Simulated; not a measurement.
Level of theory: DFT PBE, scalar-relativistic, plane waves, PAW. All cells share a 420 eV cutoff and Γ-centred k meshes spaced at most about 0.3 Å⁻¹ (about 0.25 or finer for metals, 2π included). No spin polarisation.

These are static total energies at zero pressure.

Two forms of Ge3Pt were relaxed alike.

A. Space group Fm-3m (No. 225), cubic, a = 6.567 Å. Ge on a site of symmetry -43m has 4 Ge at 2.84 Å, 4 Pt at 2.84 Å and 6 Ge at 3.28 Å; Ge on a site of symmetry m-3m is surrounded by 8 Ge at 2.84 Å and 6 Pt at 3.28 Å; Pt is surrounded by 8 Ge at 2.84 Å and 6 Ge at 3.28 Å.

B. Space group Pm-3n (No. 223), cubic, a = 5.245 Å. Around Ge lie 2 Ge at 2.62 Å, 4 Pt at 2.93 Å and 8 Ge at 3.21 Å; Pt has 12 Ge at 2.93 Å.

Question: Which form is favoured at zero pressure, and by what margin per atom?

Answer: A is lower, by 11 meV/atom. A has the BiF3 (D0_3) type, space group Fm-3m (No. 225), 17.7 Å³/atom and no gap on its mesh; B has the A15 type, space group Pm-3n (No. 223), 18.0 Å³/atom and no gap. Counting Ge atoms around Pt (those within 1.25 times the shortest such distance or 1.15 times the sum of covalent radii, 1.27 where that leaves under three; a plus sign parts nearer from farther groups), A has Pt 8+6 and B has Pt 12. B holds Ge–Ge chains (shortest 2.62 Å); in A the shortest Ge–Ge distance is 2.84 Å, near bonding range too. Even the lower one lies +0.11 eV/atom against the reference forms of the elements (uncorrected), so neither is stable at this level. Both come from invented guesses. The lowest form computed isn't among them: it has space group R-3m (No. 166), 18.1 Å³/atom and lies 143 meV/atom below the best shown.

The k mesh leaves some 4 meV/atom of noise in the energy of each metallic cell. Spin–orbit coupling, which can matter for Pt, is left out. Cells relaxed within their symmetry can be saddle points. Some structure types and database cells were kept out of the candidates from the start, so a known form may be missing.
